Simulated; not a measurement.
# Al started in the widest void in zincblende AlP, 65 atoms, charge −1

Method: DFT, PBEsol, PAW, plane waves.

Command:

```sh
dft run in.yaml --threads 8 --pin off --max-ram 118750MiB --runs-dir r --events-out ev --progress --plain --backend cuda --devices 0, --max-vram 170GiB
```

The input less its lattice and atoms (starting moments on atoms near the defect: 2 μB in all):

```yaml
crystal:
  symmetry: { detect: false }
kpoints:
  mp_grid: { grid: [1, 1, 1], shift: [0.25, 0.25, 0.25] }
hamiltonian:
  xc: pbesol
total_charge: -1
magnetization:
  spin_polarized: true
scf:
  occupations: { method: fermi_dirac, width: 0.01 }
relax:
  f_tol: 0.03
  max_steps: 80
  escape_saddle: false
  adjacent_minimum: "off"
output:
  forces: true
  eigenvalues: true
  populations: true
  charged_corrections: { epsilon: 9.8 }
```

Start:

```xyz
65
Lattice="10.9400 0.0000 0.0000 0.0000 10.9400 0.0000 0.0000 0.0000 10.9400" Properties=species:S:1:pos:R:3 pbc="T T T"
Al   10.9248   10.9338   10.9210
Al   10.9131    0.0042    5.4696
Al    0.0019    5.4486    0.0269
Al   10.9111    5.4347    5.4641
Al    5.4849    0.0047    0.0083
Al    5.4400    0.0139    5.4662
Al    5.4698    5.4660   10.9248
Al    5.4398    5.4908    5.4681
Al    2.7262    2.7069    0.0528
Al    2.7186    2.7295    5.4801
Al    2.7219    8.2057    0.0001
Al    2.7327    8.2316    5.4477
Al    8.2081    2.7218   10.9287
Al    8.1917    2.7717    5.4806
Al    8.1719    8.2125    0.0180
Al    8.1848    8.1862    5.4511
Al    2.7232    0.0139    2.7417
Al    2.7387    0.0181    8.2172
Al    2.7195    5.4730    2.7461
Al    2.7240    5.4625    8.2176
Al    8.1977    0.0343    2.7510
Al    8.1819   10.9323    8.2057
Al    8.1671    5.4713    2.7222
Al    8.2064    5.4668    8.2012
Al   10.8986    2.7246    2.7263
Al    0.0162    2.7107    8.1858
Al    0.0104    8.2264    2.7285
Al    0.0176    8.2474    8.1998
Al    5.4624    2.7486    2.7284
Al    5.4481    2.6831    8.2121
Al    5.5146    8.1908    2.7226
Al    5.4834    8.2232    8.1906
Al    4.1089    4.0877    4.0966
P     1.2980    1.3920    1.3698
P     1.3418    1.3694    6.8476
P     1.3780    6.8545    1.3655
P     1.3558    6.8200    6.8314
P     6.8552    1.3651    1.3830
P     6.8021    1.3874    6.8410
P     6.8308    6.8148    1.3341
P     6.8596    6.8633    6.8386
P     4.0938    4.1281    1.3419
P     4.1106    4.1118    6.8697
P     4.0925    9.5596    1.3729
P     4.1107    9.5426    6.8360
P     9.6004    4.1044    1.3565
P     9.5796    4.1083    6.8491
P     9.6130    9.5919    1.3661
P     9.5821    9.5880    6.8416
P     4.1173    1.3761    4.1146
P     4.0962    1.3943    9.5694
P     4.0942    6.7907    4.1399
P     4.1038    6.8335    9.5498
P     9.5602    1.3477    4.1075
P     9.5943    1.3772    9.5730
P     9.5849    6.8231    4.0905
P     9.5723    6.8209    9.5384
P     1.3816    4.0833    4.1146
P     1.3725    4.1117    9.5683
P     1.3871    9.5730    4.1449
P     1.3743    9.5145    9.5860
P     6.8424    4.1285    4.1192
P     6.8513    4.1099    9.5605
P     6.8784    9.5718    4.1108
P     6.8626    9.5700    9.5783
```

Steps:

```csv
step,energy less the first (eV),largest force component (eV/Å)
start,0.000,2.012
1,-1.395,0.679
2,-1.513,0.516
3,-1.604,0.100
4,-1.608,0.052
5,-1.610,0.010
```

A structure on the way, about -1.51 eV from the start:

```
Al P
1.0
    10.94000    0.00000    0.00000
     0.00000   10.94000    0.00000
     0.00000    0.00000   10.94000
Al P
33 32
Cartesian
  0.0189 0.0183 0.0219
  10.9044 10.9060 5.4752
  10.9081 5.4723 10.9069
  0.0060 5.4763 5.4731
  5.4663 10.9089 10.9037
  5.4721 0.0086 5.4758
  5.4722 5.4738 0.0109
  5.5378 5.5391 5.5345
  2.7536 2.7606 0.0390
  2.5501 2.5524 5.6625
  2.7565 8.2468 10.9122
  2.7158 8.1995 5.4739
  8.2463 2.7590 10.9114
  8.1990 2.7191 5.4667
  8.1989 8.1968 10.9392
  8.2028 8.2081 5.4542
  2.7527 0.0460 2.7533
  2.7542 10.9069 8.2533
  2.5680 5.6467 2.5655
  2.7215 5.4647 8.1943
  8.2517 10.9056 2.7562
  8.1982 0.0055 8.2005
  8.2020 5.4658 2.7244
  8.2019 5.4540 8.2072
  0.0480 2.7621 2.7586
  10.9035 2.7622 8.2531
  10.9119 8.2437 2.7579
  10.9371 8.1903 8.1961
  5.6557 2.5542 2.5580
  5.4671 2.7312 8.1923
  5.4656 8.2031 2.7217
  5.4479 8.2019 8.2085
  3.9849 3.9570 3.9967
  1.3898 1.3939 1.3907
  1.2432 1.2456 6.9947
  1.2535 6.9795 1.2558
  1.3681 6.8411 6.8431
  6.9855 1.2471 1.2473
  6.8421 1.3705 6.8413
  6.8420 6.8434 1.3747
  6.8710 6.8766 6.8788
  4.1399 4.1333 1.4685
  4.0699 4.0742 6.8017
  4.1122 9.6049 1.3873
  4.1004 9.5817 6.8298
  9.5961 4.1120 1.3875
  9.5719 4.1076 6.8281
  9.5770 9.5761 1.3608
  9.5501 9.5553 6.8423
  4.1309 1.4646 4.1384
  4.1117 1.3916 9.5991
  4.0730 6.8340 4.0722
  4.0998 6.8240 9.5792
  9.6013 1.3920 4.1135
  9.5760 1.3602 9.5829
  9.5697 6.8294 4.1079
  9.5553 6.8400 9.5603
  1.4603 4.1428 4.1415
  1.3848 4.1120 9.6020
  1.3809 9.6064 4.1093
  1.3544 9.5807 9.5811
  6.8098 4.0731 4.0735
  6.8214 4.1057 9.5771
  6.8201 9.5817 4.1061
  6.8347 9.5572 9.5561
```

End:

```
Al P
1.0
    10.94000    0.00000    0.00000
     0.00000   10.94000    0.00000
     0.00000    0.00000   10.94000
Al P
33 32
Direct
  0.00042 0.00062 0.00072
  0.99740 0.99764 0.49925
  0.99743 0.49915 0.99774
  0.00035 0.50071 0.50079
  0.49894 0.99762 0.99770
  0.50050 0.00064 0.50080
  0.50050 0.50071 0.00066
  0.50911 0.50953 0.50945
  0.24994 0.25017 0.00178
  0.23611 0.23645 0.51364
  0.25101 0.75267 0.99766
  0.24887 0.74923 0.50007
  0.75250 0.25120 0.99763
  0.74893 0.24909 0.50007
  0.74925 0.74945 0.00031
  0.75095 0.75114 0.49869
  0.24992 0.00174 0.25022
  0.25104 0.99753 0.75283
  0.23630 0.51346 0.23664
  0.24884 0.50000 0.74925
  0.75253 0.99752 0.25133
  0.74925 0.00021 0.74955
  0.74892 0.50000 0.24914
  0.75098 0.49856 0.75129
  0.00145 0.25016 0.25023
  0.99735 0.25119 0.75280
  0.99738 0.75267 0.25129
  0.00001 0.74945 0.74955
  0.51338 0.23641 0.23637
  0.49976 0.24908 0.74926
  0.49977 0.74923 0.24917
  0.49841 0.75115 0.75124
  0.37201 0.37182 0.37223
  0.12563 0.12588 0.12593
  0.11611 0.11627 0.63544
  0.11618 0.63523 0.11647
  0.12515 0.62539 0.62544
  0.63516 0.11625 0.11638
  0.62517 0.12539 0.62548
  0.62512 0.62540 0.12546
  0.63114 0.63129 0.63144
  0.37627 0.37647 0.12962
  0.37361 0.37384 0.62250
  0.37547 0.87611 0.12617
  0.37512 0.87513 0.62441
  0.87584 0.37571 0.12618
  0.87489 0.37528 0.62441
  0.87518 0.87535 0.12452
  0.87442 0.87463 0.62563
  0.37625 0.12960 0.37654
  0.37549 0.12611 0.87618
  0.37363 0.62247 0.37392
  0.37510 0.62431 0.87517
  0.87585 0.12612 0.37581
  0.87517 0.12440 0.87546
  0.87488 0.62431 0.37537
  0.87444 0.62553 0.87475
  0.12929 0.37644 0.37656
  0.12588 0.37571 0.87616
  0.12588 0.87611 0.37578
  0.12422 0.87535 0.87548
  0.62215 0.37385 0.37391
  0.62410 0.37529 0.87521
  0.62411 0.87513 0.37542
  0.62533 0.87463 0.87473
```

Self-consistency was reached.

Time: 5.1 s of wall time on one NVIDIA GB200 with 8 processor threads, on a host shared with other runs; peak host memory 1.8 GiB.

**Question.** How much energy did the relaxation gain, and which atom moved most?

**Answer.** 1.61 eV in 5 steps, from a start with small random displacements (neighbours that lie too close to an added atom are first pushed off); atom 29 (Al) moved 0.27 Å, the median atom 0.04 Å (drift of the whole cell removed).

The moment started at 2 μB and ended at 2.0 μB; no other spin state is shown. The one k point has no symmetry partners, which can distort the end along one axis.
